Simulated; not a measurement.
Ba$_{3}$In$_{2}$Br$_{2}$O$_{5}$, a known structure type with other elements, at an estimated volume

```
Ba In Br O
1.0
    -0.09952    4.03230   -0.03346
     4.27645   -0.09952    0.00745
     2.06581    2.06806  -12.82671
Ba In Br O
3 2 2 5
Direct
  0.46993 0.49660 0.00309
  0.34435 0.33041 0.30988
  0.64750 0.63545 0.69726
  0.07816 0.08478 0.83875
  0.93419 0.93510 0.15185
  0.22780 0.20761 0.58376
  0.78683 0.78618 0.41371
  0.61519 0.07700 0.82210
  0.13462 0.57999 0.81949
  0.40706 0.92519 0.17174
  0.90064 0.42040 0.17852
  0.98992 0.98694 0.99942
```

Method: r2SCAN, no spin polarisation; PAW, plane waves to 500 eV, 5×4×2 (shifted by 0.5, 0.5, 0.5 steps) mesh, fermi-dirac occupations (width 0.0582 eV), atoms fixed.

What is the formation energy?

-2.30 eV an atom against the elements' usual phases (free molecules for gases, crystals otherwise, with no correction for O₂ or N₂), so it is bound against them; other compounds may still compete. Relaxing would lower it.

What is the band gap?

The gap on the k mesh is 3.21 eV; the mesh may miss the band edges, so the true gap of this level can be smaller.

Which atom feels the largest force, and which way?

The largest is on O8: 2.99 eV/Å, components (0.01, -2.97, 0.33). It makes 179° with the line to a nearest neighbour, In4 at 1.91 Å, pointing away from it.

Is the cell too large or too small?

The pressure is 10.1 GPa (compression positive), so with the atoms held at these fractions the cell would first expand; the forces are large, so a full relaxation may end otherwise. The principal stresses 5.1, 8.1, 16.9 GPa differ, so its shape would change too.

Origin: a known structure type with other elements, at an estimated volume, so it need not be a known compound. Caveats: an odd or shifted mesh can miss the band edges, so this level's true gap may be smaller; atoms or cell far from equilibrium.

Cost: the run behind this (12 atoms in its input) took 57 s of wall time on one thread (processor not recorded). The command was `dft run input.yaml --threads 1 --pin off --max-ram 2560MiB --backend cpu --events-out ev --progress --plain --runs-dir out`. The program was a development build.
